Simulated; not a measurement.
Relaxed sheet of SrIBr (a trial structure of the 1H type), cell area A = 16.954 Å²:

```
CELL_PARAMETERS angstrom
4.42456 0.00000 0.00000
-2.21228 3.83178 0.00000
0.00000 0.00000 32.00000
ATOMIC_POSITIONS crystal
Sr 0.00000 0.00000 0.50343
Br 0.33333 0.66667 0.55790
I 0.33333 0.66667 0.43867
```

Theory: DFT PBE+D3(BJ), scalar-relativistic, plane waves, PAW. Cutoff 420 eV; k points 6×6×1 on the computed 3-atom cell (Γ-centred); Gaussian smearing, width 0.02 eV; no spin polarisation. No periodic images along c.

Under strain along x with y held, atoms relaxed, stress positive in compression; ΔE is the free energy at this smearing, of which the stress is the derivative:

```
strain (%)  σxx (N/m)  σyy (N/m)  ΔE (meV/cell) thickness (Å)
        -2      0.445      0.186           4.63          3.840
        +2     -0.399     -0.179           4.27          3.791
```

(1) Which in-plane elastic constants follow from the stresses?

(2) Do the energies agree?

(3) The unstrained thickness between the outer atoms is 3.815 Å. How does it respond?

(4) The gap on the k mesh is 3.485 eV at −2 %, 3.636 eV unstrained and 3.661 eV at +2 %. What is its slope?

## Answers

(1) Central differences over Δε = 0.04 give C11 = 21.1 N/m from the stress along the strain and C12 = 9.1 N/m from the stress across it. The sheet is hexagonal, so C22 = C11: Poisson's ratio is C12/C11 = 0.43, Young's modulus (C11² − C12²)/C11 = 17 N/m and the shear modulus (C11 − C12)/2 = 6.0 N/m.

(2) The second difference [ΔE(−ε) + ΔE(+ε)]/(A·ε²) = (4.63 + 4.27) meV/(16.954 Å² × 0.0004) × 16.02 N/m per eV/Å² = 21.0 N/m should equal C11 = 21.1 N/m; they differ by 0.4 %, so the two routes agree. The stress in compression and in tension differ in size because of the third-order constants.

(3) d ln t/dε = (3.791 − 3.840)/(3.815 × 0.04) = -0.32: the sheet thins as it is stretched, as its bonds turn towards the plane.

(4) On the stretched side 12 meV a percent, on the compressed side 76 meV a percent. The slopes differ in sign or size, which suggests that different band extrema set the gap on the two sides.

Wall-clock times with 3 atoms in the input, where recorded: PBE+D3(BJ) cell relaxation, 30 s; PBE+D3(BJ) relaxation (3 runs), 52 to 64 s each. They ran on one thread (processor not recorded). This isn't a like-for-like benchmark. The program was a development build.
